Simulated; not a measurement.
Computed with an electronic-structure code, DFT PBE, scalar-relativistic, plane waves, PAW. Settings: cutoff 420 eV, Γ-centred meshes spaced at most about 0.3 Å⁻¹, and about 0.25 Å⁻¹ or finer for metals (2π included), Gaussian smearing. No spin polarisation.

All energies are static (0 K, no zero-point motion).

Compare these two cells of Si4N, each relaxed at this level.

A.

```yaml
crystal:
  lattice:
    - [-1.99142, 2.83680, 3.63105]
    - [1.99142, -2.83680, 3.63105]
    - [1.99142, 2.83680, -3.63105]
  atoms:
    - { symbol: Si, position: [0.89369, 0.16283, 0.73086] }
    - { symbol: Si, position: [0.10631, 0.83717, 0.26914] }
    - { symbol: Si, position: [0.43197, 0.16283, 0.26914] }
    - { symbol: Si, position: [0.56803, 0.83717, 0.73086] }
    - { symbol: N, position: [0.00000, 0.00000, 0.00000] }
```

B.

```yaml
crystal:
  lattice:
    - [2.76518, 0.00000, 0.00000]
    - [-0.97213, 5.63837, 0.00000]
    - [-0.37094, -1.19798, 9.04213]
  atoms:
    - { symbol: Si, position: [0.31239, 0.13051, 0.21452] }
    - { symbol: Si, position: [0.05092, 0.63657, 0.07771] }
    - { symbol: Si, position: [0.40125, 0.44740, 0.43881] }
    - { symbol: Si, position: [0.11126, 0.77128, 0.33247] }
    - { symbol: Si, position: [0.12423, 0.07295, 0.55737] }
    - { symbol: Si, position: [0.69966, 0.68992, 0.67653] }
    - { symbol: Si, position: [0.46974, 0.33990, 0.80627] }
    - { symbol: Si, position: [0.67024, 0.98082, 0.88620] }
    - { symbol: N, position: [0.17235, 0.94088, 0.01247] }
    - { symbol: N, position: [0.48797, 0.48978, 0.99766] }
```

Task: Which is lower in energy, and by how much?

Result: B is lower, by 282 meV/atom. A has space group Immm (No. 71), 16.4 Å³/atom and no gap on its mesh; B has space group P1 (No. 1), 14.1 Å³/atom and no gap. Counting Si atoms around N (those within 1.25 times the shortest such distance or 1.15 times the sum of covalent radii; a slash parts the counts of unlike sites), A has N 4 and B has N 3/4. A and B both hold Si–Si nets. The denser one is the lower, and pressure would at first widen the difference. Even the lower one lies +0.09 eV/atom against the reference forms of the elements (uncorrected), a margin that errors in the energy of the gaseous reference can exceed. Origin: A, invented; B, invented, then shaken at random and relaxed again.

Cells relaxed within their symmetry can be saddle points.
